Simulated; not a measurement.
Input, command and steps of a relaxation.

```yaml
crystal:
  lattice:
    - [-2.1188734883, 2.1188734883, 5.1978615261]
    - [2.1188734883, -2.1188734883, 5.1978615261]
    - [2.1188734883, 2.1188734883, -5.1978615261]
  atoms:
    - { symbol: Ca, position: [0.665, 0.665, 0.0] }
    - { symbol: Ca, position: [0.335, 0.335, 0.0] }
    - { symbol: Sb, position: [0.0, 0.0, 0.0] }
basis:
  ecutwfc: 420
kpoints:
  mp_grid: { grid: [6, 6, 6] }
hamiltonian:
  xc: pbe
scf:
  occupations: { method: gaussian, width: 0.1 }
  lower_state_search: "off"
output:
  forces: true
  stress: true
  eigenvalues: true
relax:
  adjacent_minimum: "off"
  f_tol: 0.04
  max_steps: 70
  cell: { stress_tol: 0.4 }
```

```bash
dft run input.yaml --threads 1 --pin off --max-ram 2560MiB --backend cpu --events-out ev --progress --plain --runs-dir out
```

All numbers below come from DFT PBE, scalar-relativistic, plane waves, PAW.

Of 10 frames 10 are shown, positions in Å and forces in eV/Å; the SCF threshold varies from step to step. Steps run on the plane waves of an earlier cell, with a Pulay correction in the pressure. The basis is chosen afresh for the last frame, the zero of the energies, and at times for earlier ones too; energy and pressure step there, also at an unchanged geometry. The mark taken_back stands on steps that the optimiser undid.

```xyz
3
Lattice="-2.1189 2.1189 5.1979 2.1189 -2.1189 5.1979 2.1189 2.1189 -5.1979" Properties=species:S:1:pos:R:3:forces:R:3 pbc="T T T" step=1 free_energy_over_end_meV_per_atom=63.44 pressure_GPa=-0.29
Ca    0.0000    0.0000    6.9132    0.0000    0.0000   -0.7972
Ca    0.0000    0.0000    3.4826    0.0000    0.0000    0.7972
Sb    0.0000    0.0000    0.0000    0.0000    0.0000    0.0000
3
Lattice="-2.1615 2.1615 4.9648 2.1615 -2.1615 4.9648 2.1615 2.1615 -4.9648" Properties=species:S:1:pos:R:3:forces:R:3 pbc="T T T" step=2 free_energy_over_end_meV_per_atom=38.55 pressure_GPa=-0.40
Ca    0.0000    0.0000    6.4465    0.0000    0.0000    0.4569
Ca    0.0000    0.0000    3.4832    0.0000    0.0000   -0.4569
Sb    0.0000    0.0000    0.0000    0.0000    0.0000    0.0000
3
Lattice="-2.1304 2.1304 5.0646 2.1304 -2.1304 5.0646 2.1304 2.1304 -5.0646" Properties=species:S:1:pos:R:3:forces:R:3 pbc="T T T" step=3 free_energy_over_end_meV_per_atom=21.86 pressure_GPa=0.10
Ca    0.0000    0.0000    6.6251    0.0000    0.0000   -0.0466
Ca    0.0000    0.0000    3.5041    0.0000    0.0000    0.0466
Sb    0.0000    0.0000    0.0000    0.0000    0.0000    0.0000
3
Lattice="-2.1228 2.1228 5.1053 2.1228 -2.1228 5.1053 2.1228 2.1228 -5.1053" Properties=species:S:1:pos:R:3:forces:R:3 pbc="T T T" step=4 free_energy_over_end_meV_per_atom=20.62 pressure_GPa=0.18
Ca    0.0000    0.0000    6.6664    0.0000    0.0000   -0.0610
Ca    0.0000    0.0000    3.5442    0.0000    0.0000    0.0610
Sb    0.0000    0.0000    0.0000    0.0000    0.0000    0.0000
3
Lattice="-2.0916 2.0916 5.3587 2.0916 -2.0916 5.3587 2.0916 2.0916 -5.3587" Properties=species:S:1:pos:R:3:forces:R:3 pbc="T T T" step=5 free_energy_over_end_meV_per_atom=11.63 pressure_GPa=0.34
Ca    0.0000    0.0000    6.9123    0.0000    0.0000    0.0022
Ca    0.0000    0.0000    3.8052    0.0000    0.0000   -0.0022
Sb    0.0000    0.0000    0.0000    0.0000    0.0000    0.0000
3
Lattice="-2.0659 2.0659 5.6120 2.0659 -2.0659 5.6120 2.0659 2.0659 -5.6120" Properties=species:S:1:pos:R:3:forces:R:3 pbc="T T T" step=6 free_energy_over_end_meV_per_atom=4.07 pressure_GPa=0.36
Ca    0.0000    0.0000    7.1655    0.0000    0.0000    0.1011
Ca    0.0000    0.0000    4.0585    0.0000    0.0000   -0.1011
Sb    0.0000    0.0000    0.0000    0.0000    0.0000    0.0000
3
Lattice="-2.0626 2.0626 5.8633 2.0626 -2.0626 5.8633 2.0626 2.0626 -5.8633" Properties=species:S:1:pos:R:3:forces:R:3 pbc="T T T" step=7 free_energy_over_end_meV_per_atom=1.69 pressure_GPa=-0.49
Ca    0.0000    0.0000    7.4592    0.0000    0.0000   -0.0295
Ca    0.0000    0.0000    4.2674    0.0000    0.0000    0.0295
Sb    0.0000    0.0000    0.0000    0.0000    0.0000    0.0000
3
Lattice="-1.9929 1.9929 6.1206 1.9929 -1.9929 6.1206 1.9929 1.9929 -6.1206" Properties=species:S:1:pos:R:3:forces:R:3 pbc="T T T" step=8 free_energy_over_end_meV_per_atom=9.22 pressure_GPa=1.31 taken_back
Ca    0.0000    0.0000    7.7208    0.0000    0.0000    0.1925
Ca    0.0000    0.0000    4.5203    0.0000    0.0000   -0.1925
Sb    0.0000    0.0000    0.0000    0.0000    0.0000    0.0000
3
Lattice="-2.0449 2.0449 5.8859 2.0449 -2.0449 5.8859 2.0449 2.0449 -5.8859" Properties=species:S:1:pos:R:3:forces:R:3 pbc="T T T" step=9 free_energy_over_end_meV_per_atom=0.66 pressure_GPa=0.06
Ca    0.0000    0.0000    7.4801    0.0000    0.0000   -0.0001
Ca    0.0000    0.0000    4.2917    0.0000    0.0000    0.0001
Sb    0.0000    0.0000    0.0000    0.0000    0.0000    0.0000
3
Lattice="-2.0449 2.0449 5.8859 2.0449 -2.0449 5.8859 2.0449 2.0449 -5.8859" Properties=species:S:1:pos:R:3:forces:R:3 pbc="T T T" step=10 free_energy_over_end_meV_per_atom=0.00 pressure_GPa=0.11
Ca    0.0000    0.0000    7.4801    0.0000    0.0000   -0.0003
Ca    0.0000    0.0000    4.2917    0.0000    0.0000    0.0003
Sb    0.0000    0.0000    0.0000    0.0000    0.0000    0.0000
```

The start puts this composition into another compound's structure type, which needn't suit it. At the end the space group is I4/mmm (tolerance 0.05 Å).

It took 48 s on 1 thread of AMD EPYC 7R43 64-Core Processor (Zen 3), with other jobs on the host, peak memory 0.44 GiB.

The k mesh is coarse.